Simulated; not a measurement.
What DFT gives for FeAs

```
Fe As
1.0
     0.00000    2.58881    2.58881
     2.58881    0.00000    2.58881
     2.58881    2.58881    0.00000
Fe As
1 1
Direct
  0.00000 0.00000 0.00000
  0.50000 0.50000 0.50000
```

Single point with PBE, with U_eff = 4.02 eV on Fe d (all-electron-ortho-atomic projectors), collinear spin. Cutoff 420 eV, PAW datasets, 8×8×8 Γ-centred k mesh, fermi-dirac filling (width 0.1 eV).

Magnetic state (reached from a saved solution, and it need not be the lowest): Fe1 up.

Charges: Bader charges in e: Fe +0.70, As -0.70. In the mean Fe gives up most and As takes most.
Stress: The pressure is 3.5 GPa (compression positive), so with the atoms held at these fractions the cell would first expand. The principal stresses 0.2, 5.2, 5.2 GPa differ, so its shape would change too.
At the Fermi level: It is a metal, with about 0.61 states/eV a cell as the mean within 0.25 eV of the Fermi level, mostly As p (75 %) and Fe d (16 %).
Moments: Fe1 +3.32 μB of spin moment in Bader basins; net size 3.09 μB a cell.
Contacts: Fe–As at 2.59 Å: least valence density 0.32 e/Å³ and ELF 0.27 there. These are pseudo-fields; inside the PAW spheres they differ from the all-electron ones.

Origin: a known structure type with other elements, at an estimated volume, so it need not be a known compound.

The run behind this (2 atoms in its input) took 68 s on one thread (processor not recorded). The program was a development build.
